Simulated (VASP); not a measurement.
A run of VASP 6.6.1 is set up as follows.

The input INCAR:

```
SYSTEM = Ge4I
  ALGO = Normal
  DIPOL = 0.5 0.5 0.500
  EDIFF = 1E-6
  EDIFFG = -0.01
  ENCUT = 520
  GGA = PE
  IBRION = 2
  IDIPOL = 3
  ISIF = 2
  ISMEAR = 0
  KPAR = 4
  LASPH = .TRUE.
  LCHARG = .FALSE.
  LDIPOL = .TRUE.
  LREAL = .FALSE.
  LWAVE = .FALSE.
  NELM = 120
  NSW = 90
  PREC = Accurate
  SIGMA = 0.03
```

Contents of KPOINTS:

```
k-points
0
G
  7 7 1
  0 0 0
```

The input POSCAR:

```
Ge4I
1.0
    4.0163665000      0.0000000000      0.0000000000
   -2.0081833000      3.4782754000      0.0000000000
    0.0000000000      0.0000000000     29.7579000000
Ge I
8 2
Direct
    0.0000000000      0.0000000000      0.3209231800
    0.6666670000      0.3333330000      0.3484721700
    0.6666670000      0.3333330000      0.4311258500
    0.3333330000      0.6666670000      0.4586748400
    0.3333330000      0.6666670000      0.5413251600
    1.0000000000      0.0000000000      0.5688741500
    0.0000000000      0.0000000000      0.6515278300
    0.6666670000      0.3333330000      0.6790768200
    0.6666670000      0.3333330000      0.7647683500
    0.0000000000      0.0000000000      0.2352316500
```

Potentials or basis: VASP PAW PBE potentials, release 64 (Ge_d, I).

Launch:

```bash
$ cat potpaw_PBE.64/Ge_d/POTCAR potpaw_PBE.64/I/POTCAR > POTCAR
$ mpirun -np 4 vasp_std > vasp.out
```

(1) Predict the band gap on the k mesh.

(2) What does it give for the energy gained by relaxing?

Results:

(1) none (metal or under the smearing width).

(2) 2.0 meV/atom.

Timing: the PBE relaxation behind this (10 atoms in its input) took 28 min of wall time on 4 MPI ranks of Intel Xeon Platinum 8375C (Ice Lake). The host was shared with other jobs, which can slow a run.
